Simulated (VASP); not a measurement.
# Al (P6/mmm) in VASP: further runs, part 2 of 2

VASP 6.6.1. The steps go on from the part before.

## 4. Relaxation of cell and atoms, PBE

This run uses another cell than the first one: it holds 8 atoms, not 3.

The COD entry that gives the cell may itself be a prediction, so a difference from it is no test against experiment.

Input file INCAR:

```
SYSTEM = Al
PREC = Accurate
ENCUT = 600
EDIFF = 1E-6
ISMEAR = 0
SIGMA = 0.1
LREAL = .False.
LASPH = .True.
NELM = 100
ALGO = Normal
ISIF = 3
LWAVE = .False.
LCHARG = .False.
GGA = PE
IBRION = 2
NSW = 90
EDIFFG = -0.04
```

Input file KPOINTS:

```
Automatic mesh
0
Gamma
  6 6 2
  0 0 0
```

Input file POSCAR:

```
Al
1.0
    3.4669187789      0.0000000000      0.0000000000
   -1.7334593894      3.0024397353      0.0000000000
    0.0000000000      0.0000000000     11.3228538791
Al
8
Direct
    0.0000000000      0.0000000000      0.0937500000
    0.0000000000      0.0000000000      0.5937500000
    0.0000000000      0.0000000000      0.4062500000
    0.0000000000      0.0000000000      0.9062500000
    0.3333333333      0.6666666667      0.1562500000
    0.6666666667      0.3333333333      0.6562500000
    0.3333333333      0.6666666667      0.3437500000
    0.6666666667      0.3333333333      0.8437500000
```

Potentials or basis: VASP PAW PBE potentials, release 64 (Al).

Command:

```
$ cat potpaw_PBE.64/Al/POTCAR > POTCAR
$ mpirun -np 1 vasp_std > vasp.out
```

OUTCAR:

```text
SYSTEM = Al
   PREC = Accurate
   ENCUT = 600
   EDIFF = 1E-6
   ISMEAR = 0
   LREAL = .False.
   LASPH = .True.
   NELM = 100
   ISIF = 3
   GGA = PE
   IBRION = 2
   NSW = 90
   EDIFFG = -0.04

 ion  position               nearest neighbor table
   1  0.000  0.000  0.094-   4 2.12   5 2.12   5 2.12   5 2.12
   2  0.000  0.000  0.594-   3 2.12   6 2.12   6 2.12   6 2.12
   3  0.000  0.000  0.406-   2 2.12   7 2.12   7 2.12   7 2.12
   4  0.000  0.000  0.906-   1 2.12   8 2.12   8 2.12   8 2.12
   5  0.333  0.667  0.156-   7 2.12   1 2.12   1 2.12   1 2.12
   6  0.667  0.333  0.656-   8 2.12   2 2.12   2 2.12   2 2.12
   7  0.333  0.667  0.344-   5 2.12   3 2.12   3 2.12   3 2.12
   8  0.667  0.333  0.844-   6 2.12   4 2.12   4 2.12   4 2.12

  LATTYP: Found a hexagonal cell.
 ALAT       =     3.4669187789
 C/A-ratio  =     3.2659703331

  Lattice vectors:

[... 189 lines left out ...]
 cond. band min:       8.3551527563   @ k =   0.1667  -0.0000   0.0000
 fundamental gap:      0.0186828194
 Fermi energy:         8.3423947399
[... 675 lines left out ...]
      4      -1.8434      2.00000
      5      -0.1163      2.00000
      6      -0.1163      2.00000
[... 9 lines left out ...]
     16       5.0682      0.00000
     17       7.0937      0.00000

[... ionic steps 4 to 46 ...]

--------------------------------------- Ionic step       47  -------------------------------------------

 number of electron      24.0000000 magnetization

------------------------ aborting loop because EDIFF is reached ----------------------------------------
[... 79 lines left out ...]
--------------------------------------- Ionic step       49  -------------------------------------------

 number of electron      24.0000000 magnetization

 Free energy of the ion-electron system (eV)
  ---------------------------------------------------
  ext. energy  EPLUGINS =         0.00000000
  ---------------------------------------------------
  free energy    TOTEN  =       -27.04916679 eV

  energy without entropy =      -27.03735644  energy(sigma->0) =      -27.04326162

 E-fermi :   4.8462     XC(G=0):  -8.7598

 val. band max:        4.7266556674   @ k =   0.3333  -0.0000   0.5000
 cond. band min:       4.8521342971   @ k =   0.3333  -0.0000   0.0000
 fundamental gap:      0.1254786297
 Fermi energy:         4.8461835397
[... 313 lines left out ...]
  FREE ENERGIE OF THE ION-ELECTRON SYSTEM (eV)
  ---------------------------------------------------
  free  energy   TOTEN  =       -27.0491667936 eV

  energy  without entropy=      -27.0373564386  energy(sigma->0) =      -27.04326162

 reached required accuracy - stopping structural energy minimisation
```

OSZICAR:

```text
N       E                     dE             d eps       ncg     rms          rms(c)
DAV:   1     0.622922755382E+02    0.62292E+02   -0.98671E+03   476   0.129E+03
DAV:   2    -0.642356085449E+01   -0.68716E+02   -0.65880E+02   627   0.151E+02
DAV:   3    -0.907057329922E+01   -0.26470E+01   -0.24296E+01   644   0.266E+01
[... 444 lines left out ...]
DAV:   1    -0.270494378223E+02   -0.11587E-02   -0.50621E-03   494   0.351E-01    0.497E-02
DAV:   2    -0.270492127800E+02    0.22504E-03   -0.58426E-04   541   0.117E-01    0.232E-02
DAV:   3    -0.270491678679E+02    0.44912E-04   -0.19976E-04   557   0.575E-02    0.116E-02
DAV:   4    -0.270491672340E+02    0.63390E-06   -0.13039E-05   562   0.199E-02    0.334E-03
DAV:   5    -0.270491667936E+02    0.44047E-06   -0.15971E-06   319   0.623E-03
  49 F= -.27049167E+02 E0= -.27043262E+02  d E =-.887851E-03
```

CONTCAR:

```text
Al
   1.00000000000000
     4.3699562167038906    0.0000000000160426    0.0000000000000000
    -2.1849781082750277    3.7844930969294017   -0.0000000000000000
    -0.0000000000000000    0.0000000000000000   10.9354793501875402
  Al
     8
Direct
     0.0000000000000000    0.0000000000000000    0.1306716326597055
     0.0000000000000000    0.0000000000000000    0.6306716326597058
     0.0000000000000000    0.0000000000000000    0.3693283673402943
     0.0000000000000000    0.0000000000000000    0.8693283673402942
     0.3333333332999970    0.6666666667000030    0.0167557915464841
     0.6666666667000030    0.3333333332999970    0.5167557915464841
     0.3333333332999970    0.6666666667000030    0.4832442084535158
     0.6666666667000030    0.3333333332999970    0.9832442084535160

  0.00000000E+00  0.00000000E+00  0.00000000E+00
  0.00000000E+00  0.00000000E+00  0.00000000E+00
  0.00000000E+00  0.00000000E+00  0.00000000E+00
  0.00000000E+00  0.00000000E+00  0.00000000E+00
  0.00000000E+00  0.00000000E+00  0.00000000E+00
  0.00000000E+00  0.00000000E+00  0.00000000E+00
  0.00000000E+00  0.00000000E+00  0.00000000E+00
  0.00000000E+00  0.00000000E+00  0.00000000E+00
```

Wall time 14 min (1 thread of Intel Xeon Platinum 8488C (Sapphire Rapids), shared host); peak memory 0.25 GiB.

Results:

```
Free energy                            : -27.0492 eV
Relaxed volume                         : 22.61 Å³/atom
Relaxed cell                           : a = 4.370 Å, b = 4.370 Å, c = 10.935 Å, α = 90.00°, β = 90.00°, γ = 120.00°
Space group after relaxing (to 0.05 Å) : P6_3/mmc (No. 194)
Energy gained by relaxing              : 2294.4 meV/atom
Ionic steps                            : 49
Pressure after relaxing                : 0.0 GPa
Largest force after relaxing           : 0.039 eV/Å
Band gap on the k mesh                 : none (metal or under the smearing width)
```

Forces in eV/Å, atoms in the order of the input:
```
Al   0.000  0.000 -0.008
Al   0.000  0.000 -0.008
Al   0.000  0.000  0.008
Al   0.000  0.000  0.008
Al   0.000  0.000  0.039
Al   0.000  0.000  0.039
Al   0.000  0.000 -0.039
Al   0.000  0.000 -0.039
```

Stress tensor (GPa, compression positive):
```
-0.13  0.00  0.00
 0.00 -0.13  0.00
 0.00  0.00  0.21
```

Step by step:
```tsv
step	energy change (eV)	largest force (eV/Å)	pressure (GPa)	volume (Å³)
1	0.0000	0.0854	78.78	117.86
3	-15.3059	0.1659	1.13	214.13
5	-15.3267	0.1685	-0.02	220.30
7	-15.3316	0.1699	0.41	217.85
9	-15.4143	0.4077	0.40	217.97
11	-15.2074	3.1658	0.76	215.95
13	-15.4731	1.2141	0.29	217.69
15	-15.5074	1.2616	0.16	217.90
17	-15.6397	1.4824	-0.34	218.64
19	-15.4450	2.5671	-0.96	219.51
21	-15.8888	1.7555	-1.23	219.06
23	-16.1270	1.3690	-1.96	217.24
25	-16.2891	1.1895	-1.83	215.02
27	-16.7362	0.2701	1.23	193.30
29	-16.9487	0.3477	-0.16	195.48
31	-17.3140	0.5379	0.77	185.61
33	-17.3811	0.3184	-0.05	187.79
35	-17.4755	0.2670	-1.12	189.21
37	-17.6272	1.1768	2.74	171.73
39	-17.7205	1.1271	3.26	169.98
41	-17.9521	0.6855	6.41	162.18
43	-18.3182	0.2466	1.92	174.71
45	-18.3248	0.3564	1.24	177.24
47	-18.3543	0.0409	-0.05	180.87
49	-18.3552	0.0389	-0.02	180.85
```

Final structure:
```yaml
crystal:
  lattice:
    - [4.36996, 0.00000, 0.00000]
    - [-2.18498, 3.78449, 0.00000]
    - [0.00000, 0.00000, 10.93548]
  atoms:
    - { symbol: Al, position: [0.00000, 0.00000, 0.13067] }
    - { symbol: Al, position: [0.00000, 0.00000, 0.63067] }
    - { symbol: Al, position: [0.00000, 0.00000, 0.36933] }
    - { symbol: Al, position: [0.00000, 0.00000, 0.86933] }
    - { symbol: Al, position: [0.33333, 0.66667, 0.01676] }
    - { symbol: Al, position: [0.66667, 0.33333, 0.51676] }
    - { symbol: Al, position: [0.33333, 0.66667, 0.48324] }
    - { symbol: Al, position: [0.66667, 0.33333, 0.98324] }
```

Caveat: the volume moved by over 15 % at a fixed basis, so the end points are rough.

## 5. Single point, PBE

This run uses another cell than the first one: it holds 8 atoms, not 3.

Input file INCAR:

```
SYSTEM = Al
PREC     = Accurate       ! precision mode
ENCUT    = 520            ! plane-wave cutoff, eV
EDIFF    = 1E-6           ! SCF threshold, eV
ISMEAR   = 0              ! smearing method
SIGMA    = 0.1            ! smearing width, eV
LREAL    = .FALSE.        ! projectors in reciprocal space
LASPH    = .TRUE.         ! aspherical terms in the spheres
NELM     = 100            ! most SCF steps
ALGO     = Normal         ! electronic algorithm
ISIF     = 2              ! what is computed and relaxed
LWAVE    = .FALSE.        ! write WAVECAR
LCHARG   = .FALSE.        ! write CHGCAR
GGA      = PE             ! functional
NBANDS   = 22             ! bands
```

Input file KPOINTS:

```
Automatic mesh
0
G
  6 6 2
  0 0 0
```

POSCAR is that of step 4.

Potentials or basis: VASP PAW PBE potentials, release 64 (Al).

Command:

```
$ cat potpaw_PBE.64/Al/POTCAR > POTCAR
$ mpirun -np 1 vasp_std > vasp.out
```

OUTCAR:

```text
SYSTEM = Al
   PREC = Accurate
   ENCUT = 520
   EDIFF = 1E-6
   ISMEAR = 0
   LREAL = .FALSE.
   LASPH = .TRUE.
   NELM = 100
   ISIF = 2
   GGA = PE

 ion  position               nearest neighbor table
   1  0.000  0.000  0.094-   4 2.12   5 2.12   5 2.12   5 2.12
   2  0.000  0.000  0.594-   3 2.12   6 2.12   6 2.12   6 2.12
   3  0.000  0.000  0.406-   2 2.12   7 2.12   7 2.12   7 2.12
   4  0.000  0.000  0.906-   1 2.12   8 2.12   8 2.12   8 2.12
   5  0.333  0.667  0.156-   7 2.12   1 2.12   1 2.12   1 2.12
   6  0.667  0.333  0.656-   8 2.12   2 2.12   2 2.12   2 2.12
   7  0.333  0.667  0.344-   5 2.12   3 2.12   3 2.12   3 2.12
   8  0.667  0.333  0.844-   6 2.12   4 2.12   4 2.12   4 2.12

  LATTYP: Found a hexagonal cell.
 ALAT       =     3.4669187789
 C/A-ratio  =     3.2659703331

  Lattice vectors:

 A1 = (   3.4669187789,   0.0000000000,   0.0000000000)
 A2 = (  -1.7334593894,   3.0024397353,   0.0000000000)
 A3 = (   0.0000000000,   0.0000000000,  11.3228538791)

Analysis of symmetry for initial positions (statically):
=====================================================================
 Subroutine PRICEL returns:
 Original cell was already a primitive cell.

 Routine SETGRP: Setting up the symmetry group for a
 hexagonal supercell.

 Subroutine GETGRP returns: Found 24 space group operations
 (whereof 12 operations were pure point group operations)
 out of a pool of 24 trial point group operations.

The static configuration has the point symmetry D_3d.
 The point group associated with its full space group is D_6h.

Analysis of symmetry for dynamics (positions and initial velocities):
=====================================================================
 Subroutine PRICEL returns:
 Original cell was already a primitive cell.

 Routine SETGRP: Setting up the symmetry group for a
[... 131 lines left out ...]
  Thomas-Fermi vector in A             =   2.092655
   LORBIT       =      0    0 simple, 1 ext, 2 COOP (PROOUT), +10 PAW based schemes
   GGA     = PE    functional components
   LHFCALC =     F    Hartree Fock is set to
   AEXX    =    0.0000 exact exchange contribution
   IVDW    =     0    specifies the selected vdW correction
   LEPSILON=     F    determine dielectric tensor
   LRPA    =     F    only Hartree local field effects (RPA)
 non-spin polarized calculation
 Gauss-broadening in eV      SIGMA  =   0.10
  energy-cutoff  :      520.00
  volume of cell :      117.86
 maximum number of plane-waves:      3234
 NGX is ok and might be reduce to    28

 number of electron      24.0000000 magnetization

 Free energy of the ion-electron system (eV)
  ---------------------------------------------------
  ext. energy  EPLUGINS =         0.00000000
  ---------------------------------------------------
  free energy    TOTEN  =        -8.69247096 eV

  energy without entropy =       -8.67799036  energy(sigma->0) =       -8.68523066

 E-fermi :   8.3425     XC(G=0): -10.4121

 val. band max:        8.3365503218   @ k =   0.3333   0.3333   0.5000
 cond. band min:       8.3552345149   @ k =   0.1667  -0.0000   0.0000
 fundamental gap:      0.0186841931
 Fermi energy:         8.3424775857

 k-point     1 :       0.0000    0.0000    0.0000
  band No.  band energies     occupation
      1      -2.9938      2.00000
      2      -1.8780      2.00000
      3      -1.8767      2.00000
      4       0.8339      2.00000
      5       2.1497      2.00000
      6       6.7320      2.00000
[... 339 lines left out ...]
     21      15.2250      0.00000
     22      15.2250      0.00000

------------------------ aborting loop because EDIFF is reached ----------------------------------------

  FORCE on cell =-STRESS in cart. coord.  units (eV):
  Direction    XX          YY          ZZ          XY          YZ          ZX
  --------------------------------------------------------------------------------------
  -------------------------------------------------------------------------------------
  Total       58.2540203     58.2540203     57.3463531      0.0000000      0.0000000      0.0000000
  in kB      791.8859108    791.8859107    779.5473823      0.0000000      0.0000000      0.0000000
  external PRESSURE =     787.7730679 kB  Pullay stress =       0.0000000 kB

 VOLUME and BASIS-vectors are now :
 -----------------------------------------------------------------------------
  energy-cutoff  :      520.00
  volume of cell :      117.86
      direct lattice vectors                 reciprocal lattice vectors
     3.466918779  0.000000000  0.000000000     0.288440562  0.166531236  0.000000000
    -1.733459389  3.002439735  0.000000000     0.000000000  0.333062472  0.000000000
     0.000000000  0.000000000 11.322853879     0.000000000  0.000000000  0.088316957

 POSITION                                       TOTAL-FORCE (eV/Angst)
 -----------------------------------------------------------------------------------
      0.00000      0.00000      1.06152         0.000000     -0.000000      0.085408
      0.00000      0.00000      6.72294        -0.000000      0.000000      0.085408
      0.00000      0.00000      4.59991         0.000000     -0.000000     -0.085408
      0.00000      0.00000     10.26134        -0.000000     -0.000000     -0.085408
     -0.00000      2.00163      1.76920         0.000000     -0.000000      0.037356
      1.73346      1.00081      7.43062         0.000000      0.000000      0.037356
     -0.00000      2.00163      3.89223        -0.000000     -0.000000     -0.037356
      1.73346      1.00081      9.55366         0.000000      0.000000     -0.037356
 -----------------------------------------------------------------------------------
    total drift:                               -0.000000      0.000000     -0.000000

  FREE ENERGIE OF THE ION-ELECTRON SYSTEM (eV)
  ---------------------------------------------------
  free  energy   TOTEN  =        -8.6924709612 eV

  energy  without entropy=       -8.6779903619  energy(sigma->0) =       -8.68523066
```

OSZICAR:

```text
N       E                     dE             d eps       ncg     rms          rms(c)
DAV:   1     0.477723047528E+02    0.47772E+02   -0.89370E+03   616   0.892E+02
DAV:   2    -0.695671349986E+01   -0.54729E+02   -0.51654E+02   780   0.122E+02
DAV:   3    -0.910468590436E+01   -0.21480E+01   -0.21051E+01   844   0.210E+01
DAV:   4    -0.912926629914E+01   -0.24580E-01   -0.24573E-01   742   0.273E+00
DAV:   5    -0.912971267716E+01   -0.44638E-03   -0.44636E-03   770   0.385E-01    0.581E+00
DAV:   6    -0.883052396991E+01    0.29919E+00   -0.81772E-02   714   0.150E+00    0.363E+00
DAV:   7    -0.869452811018E+01    0.13600E+00   -0.16861E-01   698   0.231E+00    0.355E-01
DAV:   8    -0.869243644928E+01    0.20917E-02   -0.79509E-03   762   0.418E-01    0.355E-01
DAV:   9    -0.869240175097E+01    0.34698E-04   -0.18094E-04   826   0.679E-02    0.302E-01
DAV:  10    -0.869246798300E+01   -0.66232E-04   -0.32695E-04   704   0.829E-02    0.370E-01
DAV:  11    -0.869246786844E+01    0.11456E-06   -0.15645E-05   784   0.179E-02    0.157E-01
DAV:  12    -0.869247083813E+01   -0.29697E-05   -0.47455E-07   440   0.400E-03    0.324E-02
DAV:  13    -0.869247096123E+01   -0.12310E-06   -0.21453E-07   416   0.270E-03
   1 F= -.86924710E+01 E0= -.86852307E+01  d E =-.144806E-01
```

stdout:

```text
POSCAR found type information on POSCAR Al
 POSCAR found :  1 types and       8 ions
 scaLAPACK will be used
 LDA part: xc-table for (Slater+PW92), standard interpolation
 POSCAR, INCAR and KPOINTS ok, starting setup
 FFT: planning ... GRIDC
 FFT: planning ... GRID_SOFT
 FFT: planning ... GRID
 WAVECAR not read
 entering main loop
```

It took 29 s on 1 thread of Intel Xeon Platinum 8488C (Sapphire Rapids), shared host; peak memory 0.23 GiB.

Results:

| Item | Value |
| --- | --- |
| Free energy | -8.6925 eV |
| Pressure | 78.8 GPa |
| Largest force | 0.085 eV/Å |
| Band gap on the k mesh | none (metal or under the smearing width) |

Forces on the atoms (eV/Å):
```
Al   0.000  0.000  0.085
Al   0.000  0.000  0.085
Al   0.000  0.000 -0.085
Al   0.000  0.000 -0.085
Al   0.000  0.000  0.037
Al   0.000  0.000  0.037
Al   0.000  0.000 -0.037
Al   0.000  0.000 -0.037
```

Caveat: the pressure on the cell as given is tens of GPa.

## 6. Single point, PBE (random cell without symmetry)

Input file INCAR:

```
SYSTEM = Al
  PREC = Accurate
  ENCUT = 520
  EDIFF = 1E-6
  ISMEAR = 0
  SIGMA = 0.1
  LREAL = .FALSE.
  LASPH = .TRUE.
  NELM = 100
  ALGO = Normal
  ISIF = 2
  LWAVE = .FALSE.
  LCHARG = .FALSE.
  GGA = PE
  NBANDS = 14
```

Input file KPOINTS:

```
Automatic mesh
0
G
  4 4 4
  0 0 0
```

Input file POSCAR:

```
Al
1.0
    4.0749047154     -0.0001933630      0.1559124110
   -0.2661539183      4.0688436756      0.0049917941
    1.5335188919      1.7892643226      4.0793914665
Al
4
Direct
    0.0977716418      0.7192516115      0.9180842151
    0.3477920125      0.4693394235      0.4180980926
    0.5977416605      0.2192870122     -0.0819174578
    0.8477866496      0.9693551590      0.4180922699
```

Potentials or basis: VASP PAW PBE potentials, release 64 (Al).

Command:

```
$ cat potpaw_PBE.64/Al/POTCAR > POTCAR
$ mpirun -np 1 vasp_std > vasp.out
```

It took 19 s on 1 thread of Intel Xeon Platinum 8488C (Sapphire Rapids), shared host; peak memory 0.18 GiB.

Results (log left out):

```yaml
Free_energy: -15.0362 eV
Pressure: -0.1 GPa
Band_gap_on_the_k_mesh: none (metal or under the smearing width)
```

Stress tensor (GPa, compression positive):
```
 0.05 -0.13 -0.07
-0.13  0.01 -0.12
-0.07 -0.12 -0.35
```

Levels at points of the mesh, in eV from the Fermi level:
| k point | band 4 | band 5 | band 6 | band 7 | band 8 | band 9 |
| --- | --- | --- | --- | --- | --- | --- |
| (0.00, 0.00, 0.00) | -1.03 | -1.03 | -0.81 | -0.81 | 0.32 | 0.32 |
| (0.50, 0.00, 0.00) | -3.44 | -0.54 | -0.54 | 1.71 | 1.71 | 3.56 |
| (0.00, 0.50, 0.00) | -3.44 | -0.54 | -0.54 | 1.70 | 1.70 | 3.56 |
| (0.50, 0.50, 0.00) | -4.56 | -3.96 | -3.18 | 1.13 | 1.14 | 2.67 |
| (0.00, 0.00, 0.50) | -2.88 | -1.58 | -1.58 | 4.72 | 4.73 | 5.21 |
| (0.50, 0.00, 0.50) | -4.15 | -0.49 | -0.49 | 1.07 | 1.07 | 3.54 |
| (0.00, 0.50, 0.50) | -4.15 | -0.49 | -0.49 | 1.06 | 1.07 | 3.53 |
| (0.50, 0.50, 0.50) | -4.68 | -4.66 | -4.66 | 1.24 | 1.24 | 3.78 |

Caveat: the k mesh is coarse (spacing up to 0.42 Å⁻¹), so the values aren't converged.

## 7. The runs side by side

| task | cell | k mesh | cutoff (eV) | mesh quality | gap on the mesh (eV) | pressure (GPa) | relaxed volume (Å³/atom) | largest force (eV/Å) |
| --- | --- | --- | --- | --- | --- | --- | --- | --- |
| relaxation of cell and atoms | relaxed | 6 × 6 × 6 | 600 | not flagged | none | 0.3 | 17.05 | - |
| single point | P6_3/mmc, 22.64 Å³/atom | 6 × 6 × 2 | 520 | not flagged | none | -0.1 | - | 0.01 |
| relaxation of cell and atoms | relaxed | 6 × 6 × 2 | 600 | not flagged | none | 0.0 | 22.61 | 0.04 |
| single point | P6_3/mmc, 14.73 Å³/atom | 6 × 6 × 2 | 520 | not flagged | none | 78.8 | - | 0.09 |
| single point | random cell without symmetry | 4 × 4 × 4 | 520 | coarse | none | -0.1 | - | - |

Alike in all rows: level PBE; potentials or basis VASP PAW PBE potentials, release 64 (Al); no spin polarisation; smearing gaussian 0.1 eV.

Caveats: some runs use coarse meshes; the volume moved by over 15 % at a fixed basis, so the end points are rough (some runs); the pressure on the cell as given is tens of GPa (some runs).

Total energies depend on the potentials used, so only differences within one code and one set of settings carry meaning.
